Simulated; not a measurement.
A relaxed cell of Ta2Ru is given with its symmetry left out. The cell was found from a structure generator's guess, not taken from experiment.

All numbers below come from an electronic-structure code, DFT PBE, scalar-relativistic, plane waves, PAW. Cutoff 420 eV, Γ-centred mesh, Gaussian smearing, no spin polarisation.

```
CELL_PARAMETERS angstrom
2.91871 0.00000 0.00000
-1.45935 2.52767 0.00000
0.00000 0.00000 13.77282
ATOMIC_POSITIONS crystal
Ta 0.33333 0.66667 0.68394
Ta 0.33333 0.66667 0.00000
Ta 0.33333 0.66667 0.31606
Ta 0.66667 0.33333 0.50000
Ru 0.66667 0.33333 0.84212
Ru 0.66667 0.33333 0.15788
```

Energies over the elements count from the elements' standard structures at the same level, with no fitted energy shifts.

Question: What space group does it have?

Answer: P-6m2 (No. 187), with Ta and Ru ordered on hcp sites. Conventional cell: a = 2.919 Å, c = 13.773 Å. Ta on a site of symmetry 3m is surrounded by 3 Ru at 2.75 Å and 9 Ta at 2.92–3.04 Å; Ta on a site of symmetry -6m2 is surrounded by 6 Ru at 2.75 Å and 6 Ta at 2.92 Å; Ta on a second site of symmetry -6m2 has 12 Ta at 2.92–3.04 Å; Ru has 6 Ta at 2.75 Å and 6 Ru at 2.92 Å.

Question: How far does it lie from the elements in energy?

Answer: +0.09 eV/atom. A positive value: parting into the elements would lower its energy.

Question: Is it a metal?

Answer: Yes, bands cross the Fermi level on the 12×12×4 mesh.

The last run used a 12×12×4 mesh (in the run's order of axes) for its 6-atom cell and Gaussian smearing of 0.10 eV. Spin–orbit coupling, which can matter for Ta, is left out. Symmetry constrained the relaxation, so the result can be a saddle point. Another cell of Ta2Ru relaxed alike, in P-3m1, lies 103 meV/atom lower, so this cell isn't the stable form at this level.

Wall-clock times, where recorded: PBE single point (2 runs, 6 atoms), 4.5 to 27 s each; PBE cell relaxation (3 runs, 3 to 6 atoms), 34 s to 2.3 min each. They ran on one thread of Intel Xeon Platinum 8259CL (Skylake/Cascade Lake). Launch command: `dft run input.yaml --threads 1 --pin off --max-ram 2560MiB --backend cpu --events-out ev --progress --plain --runs-dir out`. The times give a sense of scale, and aren't a controlled comparison. The hosts were shared, and the program was a development build.
